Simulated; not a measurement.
Crystal: BaO, rock salt type, 2 atoms in the cell.

Theory: r²SCAN, all-electron LAPW, scalar-relativistic with a first-order correction to Dirac's equation for the inner shells Ba 4p, Ba 3d and those below them, point nucleus.

k-mesh 11×11×11 Γ-centred; Fermi–Dirac smearing of 0.1 eV; no spin polarisation; no spin–orbit coupling.

The fit to the energies gives V₀ = 21.305 Å³/atom (a₀ = 5.544 Å), B₀ = 75.7 GPa, B₀′ = 4.55.

Q: What pressure does the program print at V = 21.856 Å³/atom, and how far above the lowest computed point (V = 21.207 Å³/atom) does the energy lie?

A: -1.82 GPa and 3.10 meV/atom. All points:

```csv
V (Å³/atom),a (Å),E − E(min) (meV/atom),P (GPa)
19.908,5.4205,24.41,5.99
20.557,5.4788,6.51,2.93
21.207,5.5359,0.00,0.36
21.856,5.5918,3.10,-1.82
22.505,5.6466,14.31,-3.66
```
